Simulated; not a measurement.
Level of theory: DFT PBE, scalar-relativistic, plane waves, PAW. All cells share a 420 eV cutoff and Γ-centred k meshes spaced at most about 0.3 Å⁻¹ (about 0.25 or finer for metals, 2π included). Spin is collinear in cells that carry moments; the others ran without spin or lost their moments.

Temperature and zero-point effects are left out.

Two forms of La₄NbO₃ were relaxed alike.

A. (parallel moments up to 1.2 μB) Space group P-3m1 (No. 164), trigonal, a = 3.789 Å, c = 14.519 Å. Around La on its first site lie 3 O at 2.37 Å and 3 O at 2.68 Å; La on its second site has 1 O at 2.48 Å and 3 Nb at 3.19 Å; Nb has 6 La at 3.19 Å and 6 Nb at 3.79 Å; around O on a site of symmetry 3m lie 4 La at 2.37–2.48 Å; around O on a site of symmetry -3m lie 6 La at 2.68 Å.

B. (no moments) Space group R-3m (No. 166), trigonal, a = 3.604 Å, c = 42.948 Å. La on its first site is surrounded by 6 O at 2.56–2.57 Å; La on its second site has 3 O at 2.60 Å and 3 Nb at 3.33 Å; around Nb lie 6 La at 3.33 Å and 6 Nb at 3.60 Å; O on a site of symmetry 3m is surrounded by 6 La at 2.56–2.60 Å; around O on a site of symmetry -3m lie 6 La at 2.57 Å.

Problem. Which form is favoured at zero pressure, and by what margin per atom?

Solution. B is lower, by 9 meV/atom. A has space group P-3m1 (No. 164), 22.6 Å³/atom and no gap on its mesh; B has space group R-3m (No. 166), 20.1 Å³/atom and no gap. Counting O atoms around La and Nb (those within 1.25 times the shortest such distance or 1.15 times the sum of covalent radii, 1.27 where that leaves under three; a plus sign parts nearer from farther groups; the shortest distance is added where it exceeds 1.18 times the sum of covalent radii; a slash parts the counts of unlike sites), A has La 1/3+3, Nb 6+6 from 5.3 Å and B has La 3/6, Nb 6 from 4.7 Å. Their magnetic states differ too. The denser one is the lower, and pressure would at first widen the difference. Both come from invented guesses.

For metals, differences of a few meV/atom aren't resolved. In R-3m an odd number of electrons in the primitive cell allows no gap without spin; a larger cell or a magnetic state could open one. A magnetic state wasn't ruled out in cells without spin, among them R-3m. The magnetic state reached may not be the lowest. Cells relaxed within their symmetry can be saddle points. Some candidate types were left out of the draw beforehand, so a known form may be missing.
